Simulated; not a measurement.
## Si chain started as a zigzag: period, moment and channels by functional

Aim: how far do the period, the moment and the conductance of the Si chain started as a zigzag depend on the functional, the datasets and spin-orbit coupling, and at what cost?

Method: DFT PBE, plane waves, PAW; relaxation of a chain's period, in the first sound run; inputs show where later runs differ.

Most raw output is cut from this account.

**1. The structure**

The cell holds 2 atoms: 2 Si. Its edges and angles: a = 9.000 Å, b = 7.500 Å, c = 3.724 Å, α = 90.0°, β = 90.0°, γ = 90.0°. Vacuum lies along a and b. The structure's axis is c.

**2. Relaxing the period, level PBE, cutoff 420 eV**

Band widths follow the bond lengths, so the chain is relaxed first. The atoms and the third cell vector are free; the box across stays fixed as vacuum. Moments are seeded so that a magnetic state can form if it lies lower. A Fermi-Dirac smearing is set since the result may be a metal. The pressure printed is a third of the stress's trace over the whole box, vacuum included; only the stress along the axis is relaxed.

input.yaml reads:

```yaml
crystal:
  lattice:
    - [9.0, 0.0, 0.0]
    - [0.0, 7.5, 0.0]
    - [0.0, 0.0, 3.7242729467]
  atoms:
    - { symbol: Si, position: [0.444993582, 0.5, 0.0], spin: 0.3 }
    - { symbol: Si, position: [0.555006418, 0.5, 0.5], spin: 0.3 }
magnetization:
  spin_polarized: true
kpoints:
  mp_grid: { grid: [1, 1, 22] }
scf:
  occupations: { method: fermi_dirac, width: 0.05 }
hamiltonian:
  xc: pbe
relax:
  cell: { fix: [a, b, alpha, beta, gamma] }
  max_steps: 60
```

Launch:

```sh
> dft run input.yaml --threads 4 --pin off --max-ram 8192MiB --backend cpu --events-out ev --progress --plain --runs-dir out
```

The job ended after 5.3 s (4 threads of Arm Neoverse V2, shared host; peak memory 0.46 GiB).

Relaxation path:

```
step  energy less that of the first step (eV)  largest force component (eV/Å)  pressure (GPa)  volume (Å³)
   1                                   0.0000                          1.6261            1.45       251.39
   2                                  -0.1561                          0.5012            0.50       254.43
   3                                  -0.1756                          0.0832            0.16       255.68
   4                                  -0.1765                          0.0055            0.07       256.54
  5*                                  -0.1767                          0.0055            0.08       256.54
```

Relaxation steps marked * repeat the geometry before them on a plane-wave basis chosen anew for their cell, so energy and pressure can jump there.

The run keeps the 8 symmetry operations that it works with, so distortions that break them were not tested.

```
cell as run  before  after  change
      c (Å)   3.724  3.801  +2.0 %
```

The atoms that moved most (Å, along periodic axes as changes of fractional coordinates times the final cell, across vacuum about the mean position):

```
atom      dx     dy     dz  length
 Si1  -0.085  0.000  0.000   0.085
 Si2   0.085  0.000  0.000   0.085
```

The relaxed structure:

```xyz
2
Lattice="9.0000 0.0000 0.0000 0.0000 7.5000 0.0000 0.0000 0.0000 3.8006" Properties=species:S:1:pos:R:3
Si    3.9198    3.7500    0.0000
Si    5.0802    3.7500    1.9003
```

This step gave:

```
energy at zero smearing    : -1268.4646 eV
cell length along the wire : 3.801 Å
```

The cell's length comes to 3.801 Å with no moment.

**3. The wire at its relaxed period, level PBE, cutoff 420 eV**

This step: DFT PBE, plane waves, PAW; channels and complex bands of a perfect chain.

At the relaxed period the Bloch states of the perfect chain are found at each energy: those that move forward count the open channels, and those that decay describe how a disturbance dies away inside the wire itself. An energy step of 0.035 eV is under the 0.039 eV that the program asks for its thermal average at 300 K.

input.yaml reads:

```yaml
crystal:
  lattice:
    - [9.0, 0.0, 0.0]
    - [0.0, 7.5, 0.0]
    - [0.0, 0.0, 3.8005639084]
  atoms:
    - { symbol: Si, position: [0.435532366, 0.5, 0.0] }
    - { symbol: Si, position: [0.564467634, 0.5, 0.5] }
kpoints:
  mp_grid: { grid: [1, 1, 22] }
  band_path: { path: ["Γ", Z], npoints: 60 }
scf:
  occupations: { method: fermi_dirac, width: 0.05 }
hamiltonian:
  xc: pbe
output:
  transmission:
    e_range: [-2, 2]
    de: 0.035
    kmesh: [1, 1]
    reduced_basis: true
    leads: [[0, 0]]
  dos: { projected: true, e_range: [-6, 4] }
  write_potential: true
  write_density: true
  volumetric_format: npy
  elf: true
```

It took 21 s on 4 threads; peak memory 0.69 GiB.

Numbers from this step:

* energy at zero smearing: -1268.4647 eV
* channels at the energy nearest the Fermi level, one spin: 2
* conductance of the lead as this run defines it: 2.000 G₀
* band gap: 0 eV

The open channels of the lead, one spin by energy, zero at the Fermi level:

```
energy (eV)  open channels of the lead, one spin
      -2.00                                    2
      -1.90                                    2
      -1.79                                    2
      -1.69                                    2
      -1.58                                    2
      -1.48                                    2
      -1.37                                    2
      -1.23                                    2
      -1.12                                    2
      -1.02                                    2
      -0.92                                    2
      -0.81                                    2
      -0.70                                    2
      -0.60                                    2
      -0.49                                    2
      -0.39                                    2
      -0.28                                    2
      -0.18                                    2
      -0.07                                    2
      -0.01                                    2
       0.07                                    2
       0.17                                    2
       0.28                                    2
       0.38                                    2
       0.48                                    2
       0.59                                    2
       0.69                                    2
       0.80                                    2
       0.91                                    2
       1.01                                    2
       1.11                                    2
       1.22                                    2
       1.36                                    1
       1.47                                    1
       1.57                                    1
       1.68                                    1
       1.78                                    1
       1.89                                    1
       1.99                                    1
```

The slowest values at each energy, most degenerate partners merged, listed up to 1.5 1/Å. The Im kz of the slowest decaying states by energy, zero at the Fermi level:

```
energy (eV)  decay 1 (Å⁻¹)  decay 2 (Å⁻¹)  decay 3 (Å⁻¹)  decay 4 (Å⁻¹)
     -2.000          0.382           1.07           1.28           1.31
     -1.790          0.290           1.04           1.26           1.29
     -1.615          0.180           1.02           1.24           1.27
     -1.405         0.0681          0.986           1.22           1.25
     -1.195          0.112          0.956           1.19           1.22
     -0.985          0.137          0.924           1.17           1.20
     -0.810          0.152          0.896           1.15           1.18
     -0.600          0.165          0.861           1.13           1.16
     -0.390          0.174          0.825           1.10           1.13
     -0.215          0.179          0.792           1.08           1.11
     -0.005          0.183          0.751           1.05           1.08
      0.205          0.185          0.707           1.03           1.05
      0.415          0.185          0.657          0.998           1.03
      0.590          0.183          0.612          0.975           1.00
      0.800          0.179          0.547          0.945          0.973
      1.010          0.172          0.464          0.915          0.942
      1.185          0.165          0.354          0.889          0.915
      1.395          0.155          0.246          0.857          0.881
      1.605          0.141          0.296          0.823          0.847
      1.815          0.124          0.317          0.788          0.810
```

The electronic bands at the labelled points (eV, zero at the Fermi level):

```
  point  band 1  band 2  band 3  band 4  band 5  band 6  band 7  band 8
      Γ   -9.56   -3.21   -1.51   -1.51    1.28    2.37    3.41    4.00
halfway   -8.96   -4.53   -2.10   -0.94    0.99    2.87    4.04    4.90
      Z   -7.20   -7.20   -0.69   -0.69    0.72    0.72    5.11    5.11
```

ELF in the ca plane at fractional y = 0.500, with atoms of Si within 0.2 Å of it. It is the smooth field of the valence electrons, not physical close to the nuclei.

Ten even steps from '_' (0.00) to '@' (0.92), each cell a mean:
```
____________________________
____________________________
____________________________
________..::::::::..________
______..--==++++++==::..____
____..--++##%%%%####++::..__
__..--**%%@@@@@@@@%%##++::__
..::++##@@@@@@@@@@@@%%##==..
::--**%%@@@@%%%%%%@@@@%%++--
--++##%%%%****##**##%%%%**==
==**%%@@%%**======##@@@@##++
--++%%@@@@##==::==%%@@@@%%==
--==##@@@@%%++==**%%@@@@**--
**++##@@%%##++==++%%@@%%**++
####%%@@%%**----==##%%@@%%##
@@@@@@@@##==::..::++%%@@@@@@
@@@@@@%%**--..__..==##%%@@@@
@@%%%%**==..______::==##%%%%
****++--..__________::==++**
----::..______________..----
....____________________....
____________________________
____________________________
____________________________
```
Columns run along c (3.8 Å), rows up along a (9.0 Å). Atoms in or near the plane, at fractional coordinates: Si at (0.00, 0.44), Si at (0.50, 0.56).

Electrostatic potential energy in the ca plane at fractional y = 0.500, with atoms of Si within 0.2 Å of it. With pseudopotentials it is smooth inside the atoms' cores, unlike the true potential.

Ten even steps from '0' (-60 eV) to '9' (2 eV), each cell a mean:
```
99999999999999
99999999999999
99999999999999
99999999999999
99999999999999
99999999999999
99999999999999
99999888889999
99998643468999
99986200037899
88885100036888
34677421257764
00378776788620
00368999998510
12579999998741
66889999999876
89999999999999
99999999999999
99999999999999
99999999999999
99999999999999
99999999999999
99999999999999
99999999999999
```
Columns run along c (3.8 Å; values clipped at the 3rd and 97th percentile), rows up along a (9.0 Å). Atoms in or near the plane, at fractional coordinates: Si at (0.00, 0.44), Si at (0.50, 0.56).

Valence density in the ca plane at fractional y = 0.500, with atoms of Si within 0.2 Å of it. It is the smooth field of the valence electrons, not physical close to the nuclei.

Ten even steps from '0' (0.00 e/Å³) to '9' (0.60 e/Å³), each cell a mean:
```
00000000000000
00000000000000
00000000000000
00000000000000
00000000000000
00000000000000
00001111110000
00112344332100
11234555554211
22356532366532
44688621378754
56899753589975
24898755579973
13676433346752
45653211124554
55432100012345
22110000001122
00000000000000
00000000000000
00000000000000
00000000000000
00000000000000
00000000000000
00000000000000
```
Columns run along c (3.8 Å), rows up along a (9.0 Å). Atoms in or near the plane, at fractional coordinates: Si at (0.00, 0.44), Si at (0.50, 0.56).

By hand: the program gives 2.2957 × 10^14 S/m² over the cell's cross-section of 67.50 Å² = 6.750 × 10^-19 m², so one cell conducts 1.550 × 10^-4 S. Divided by G0 = 2e²/h = 7.748 × 10^-5 S this is 2.00 G0, a resistance of 6.45 kΩ.

At the computed energy nearest the Fermi level there are 2 channels a spin, and the thermal average gives 2.00 G₀.

**4. Relaxation of atoms and period**

This step: DFT PBEsol, plane waves, PAW; relaxation of a chain's period.

The relaxation is repeated under another functional. PBEsol weakens PBE's gradient terms and usually lands between LDA and PBE.

input.yaml reads:

```yaml
crystal:
  lattice:
    - [9.0, 0.0, 0.0]
    - [0.0, 7.5, 0.0]
    - [0.0, 0.0, 3.7242729467]
  atoms:
    - { symbol: Si, position: [0.444993582, 0.5, 0.0], spin: 0.3 }
    - { symbol: Si, position: [0.555006418, 0.5, 0.5], spin: 0.3 }
magnetization:
  spin_polarized: true
kpoints:
  mp_grid: { grid: [1, 1, 22] }
scf:
  occupations: { method: fermi_dirac, width: 0.05 }
hamiltonian:
  xc: pbesol
relax:
  cell: { fix: [a, b, alpha, beta, gamma] }
  max_steps: 60
```

Elapsed: 5.8 s, on 4 threads; peak memory 0.46 GiB.

Step by step:

```
step  energy less that of the first step (eV)  largest force component (eV/Å)  pressure (GPa)  volume (Å³)
   1                                   0.0000                          1.5217            1.30       251.39
   2                                  -0.1330                          0.4500            0.44       253.41
   3                                  -0.1479                          0.0640            0.14       254.30
   4                                  -0.1485                          0.0044            0.07       255.02
  5*                                  -0.1486                          0.0043            0.07       255.02
```

Relaxation steps marked * repeat the geometry before them on a plane-wave basis chosen anew for their cell, so energy and pressure can jump there.

Forces are held to the 8 operations that the run works with; a distortion that breaks them can't arise in this run.

```
cell as run  before  after  change
      c (Å)   3.724  3.778  +1.4 %
```

The atoms that moved most (Å, along periodic axes as changes of fractional coordinates times the final cell, across vacuum about the mean position):

```
atom      dx     dy     dz  length
 Si1  -0.082  0.000  0.000   0.082
 Si2   0.082  0.000  0.000   0.082
```

Final coordinates:

```xyz
2
Lattice="9.0000 0.0000 0.0000 0.0000 7.5000 0.0000 0.0000 0.0000 3.7781" Properties=species:S:1:pos:R:3
Si    3.9225    3.7500    0.0000
Si    5.0775    3.7500    1.8890
```

The cell's length comes to 3.778 Å, -0.6 % against the first run, with no moment.

**5. The perfect wire, level PBEsol, cutoff 420 eV**

This step: DFT PBEsol, plane waves, PAW; channels and complex bands of a perfect chain.

The channels are counted again under PBEsol, at the period that it gave.

input.yaml reads:

```yaml
crystal:
  lattice:
    - [9.0, 0.0, 0.0]
    - [0.0, 7.5, 0.0]
    - [0.0, 0.0, 3.7780801147]
  atoms:
    - { symbol: Si, position: [0.435832866, 0.5, 0.0] }
    - { symbol: Si, position: [0.564167134, 0.5, 0.5] }
kpoints:
  mp_grid: { grid: [1, 1, 22] }
  band_path: { path: ["Γ", Z], npoints: 60 }
scf:
  occupations: { method: fermi_dirac, width: 0.05 }
hamiltonian:
  xc: pbesol
output:
  transmission:
    e_range: [-2, 2]
    de: 0.035
    kmesh: [1, 1]
    reduced_basis: true
    leads: [[0, 0]]
  dos: { projected: true, e_range: [-6, 4] }
```

The job ended after 22 s (4 threads; peak memory 0.64 GiB; 68 s of CPU time).

Table of open channels of the lead, one spin by energy, zero at the Fermi level:

```
energy (eV)  open channels of the lead, one spin
     -2.000                                    2
     -1.895                                    2
     -1.790                                    2
     -1.685                                    2
     -1.615                                    2
     -1.510                                    3
     -1.405                                    2
     -1.300                                    2
     -1.195                                    2
     -1.090                                    2
     -0.985                                    2
     -0.915                                    2
     -0.810                                    2
     -0.705                                    2
     -0.600                                    2
     -0.495                                    2
     -0.390                                    2
     -0.285                                    2
     -0.215                                    2
     -0.110                                    2
     -0.005                                    2
      0.100                                    2
      0.205                                    2
      0.310                                    2
      0.415                                    2
      0.485                                    2
      0.590                                    2
      0.695                                    2
      0.800                                    2
      0.905                                    2
      1.010                                    2
      1.115                                    2
      1.185                                    2
      1.290                                    2
      1.395                                    1
      1.500                                    1
      1.605                                    1
      1.710                                    1
      1.815                                    1
      1.885                                    1
```

At the computed energy nearest the Fermi level there are 2 channels a spin, and the thermal average gives 2.00 G₀.

**6. Relaxing the period, cutoff 500 eV**

This step: DFT r2SCAN, plane waves, PAW; relaxation of a chain's period.

The relaxation is repeated under another functional. r2SCAN also reads the kinetic-energy density; it often gives larger moments and wider gaps than PBE, at a higher cost. Against the first PBE run of this kind, the cutoff is 500 eV against 420.

input.yaml reads:

```yaml
crystal:
  lattice:
    - [9.0, 0.0, 0.0]
    - [0.0, 7.5, 0.0]
    - [0.0, 0.0, 3.7242729467]
  atoms:
    - { symbol: Si, position: [0.444993582, 0.5, 0.0], spin: 0.3 }
    - { symbol: Si, position: [0.555006418, 0.5, 0.5], spin: 0.3 }
magnetization:
  spin_polarized: true
kpoints:
  mp_grid: { grid: [1, 1, 22] }
scf:
  occupations: { method: fermi_dirac, width: 0.05 }
hamiltonian:
  xc: r2scan
relax:
  cell: { fix: [a, b, alpha, beta, gamma] }
  max_steps: 60
```

Elapsed: 36 s, on 4 threads; peak memory 1 GiB; 2.3 min of CPU time.

Step by step:

```
step  energy less that of the first step (eV)  largest force component (eV/Å)  pressure (GPa)  volume (Å³)
   1                                   0.0000                          1.4068            1.29       251.39
   2                                  -0.1166                          0.3843            0.41       254.49
   3                                  -0.1277                          0.0565            0.13       255.79
   4                                  -0.1274                          0.0335            0.02       257.63
   5                                  -0.1282                          0.0032            0.06       256.46
  6*                                  -0.1282                          0.0032            0.06       256.46
```

Relaxation steps marked * repeat the geometry before them on a plane-wave basis chosen anew for their cell, so energy and pressure can jump there. Relaxation step 4 was tried and not accepted.

The run keeps the 8 symmetry operations that it works with, so distortions that break them were not tested.

```
cell as run  before  after  change
      c (Å)   3.724  3.799  +2.0 %
```

The atoms that moved most (Å, along periodic axes as changes of fractional coordinates times the final cell, across vacuum about the mean position):

```
atom      dx     dy     dz  length
 Si1  -0.065  0.000  0.000   0.065
 Si2   0.065  0.000  0.000   0.065
```

Final coordinates:

```xyz
2
Lattice="9.0000 0.0000 0.0000 0.0000 7.5000 0.0000 0.0000 0.0000 3.7994" Properties=species:S:1:pos:R:3
Si    3.9400    3.7500    0.0000
Si    5.0600    3.7500    1.8997
```

The cell's length comes to 3.799 Å, -0.0 % against the first run, with no moment.

The cell grew by 2.0 % in its periodic edges. First to last step the energy falls by 0.128 eV, across changes of basis; the largest move, 0.06 Å, is that of Si1 and 1 other atom alike.

**7. The wire at its relaxed period, level r2SCAN, cutoff 500 eV**

This step: DFT r2SCAN, plane waves, PAW; channels and complex bands of a perfect chain.

The channels are counted again under r2SCAN, at the period that it gave. Its window is narrower, to save time.

input.yaml reads:

```yaml
crystal:
  lattice:
    - [9.0, 0.0, 0.0]
    - [0.0, 7.5, 0.0]
    - [0.0, 0.0, 3.7993606022]
  atoms:
    - { symbol: Si, position: [0.437772494, 0.5, 0.0] }
    - { symbol: Si, position: [0.562227506, 0.5, 0.5] }
kpoints:
  mp_grid: { grid: [1, 1, 22] }
  band_path: { path: ["Γ", Z], npoints: 60 }
scf:
  occupations: { method: fermi_dirac, width: 0.05 }
hamiltonian:
  xc: r2scan
output:
  transmission:
    e_range: [-0.7, 0.7]
    de: 0.035
    kmesh: [1, 1]
    reduced_basis: true
    leads: [[0, 0]]
  dos: { projected: true, e_range: [-6, 4] }
```

Elapsed: 24 s, on 4 threads; peak memory 0.98 GiB; 80 s of CPU time.

The open channels of the lead, one spin stays at 2 for energy from -0.7 to 0.7 eV.

At the computed energy nearest the Fermi level there are 2 channels a spin, and the thermal average gives 2.00 G₀.

(Continued in part 2 of 2.)

[Logs are printed without paths, hosts, clocks, repeated set-up lines and the standing remarks that a program may print on its own settings, such as how far it seeks lower states.]

[Hosts, paths, dates, database ids (printed as entryN), source tags and the programs' standing remarks are cut or masked in the printed files.]
